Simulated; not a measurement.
# Is this SiO2 structure stable?

It was reached by relaxing an invented guess, and it needn't be the stable form of this composition.

Level of theory: DFT PBE+D3(BJ), scalar-relativistic, plane waves, PAW. Cutoff 420 eV, Γ-centred 10×10×6 mesh (3-atom cell), Gaussian smearing of 0.02 eV, no spin polarisation.

Space group C2/m (No. 12). a = 4.655 Å, b = 2.687 Å, c = 4.837 Å, α = 90.00°, β = 108.93°, γ = 90.00°
```csv
atom,site,symmetry,x,y,z
Si,2a,2/m,0.0000,0.0000,0.0000
O,4i,m,0.2659,0.0000,0.8000
```

Formation energies are uncorrected and refer to the elements' standard structures at the same level (O₂ as a molecule).

**Question.** These tests were run: energy against the elements; phonons at Γ; elastic tensor. What do they show?

**Answer.**

```csv
test,result
energy against the elements,−2.538 eV/atom
phonons at Γ,lowest optical mode 538 cm⁻¹
elastic tensor,least eigenvalue 9 GPa
```

It fails none of these tests. Other phases of the system weren't compared here, so this isn't yet thermodynamic stability. Phonons away from Γ weren't computed.

The run for the phonons used a 12×12×6 k mesh. The run for the elastic tensor used a 12×12×6 k mesh.

Wall times, where recorded: PBE+D3(BJ) single point (3 atoms), 0.89 s; PBE+D3(BJ) cell relaxation (3 atoms), 7.3 s; PBE+D3(BJ) phonon run, 54 s; PBE+D3(BJ) elastic-constant run (3 atoms), 1.7 min. They ran on one thread of AMD EPYC 9R45 (Zen 5). Each time covers all that its run computed. The hosts were shared, and the program was a development build.
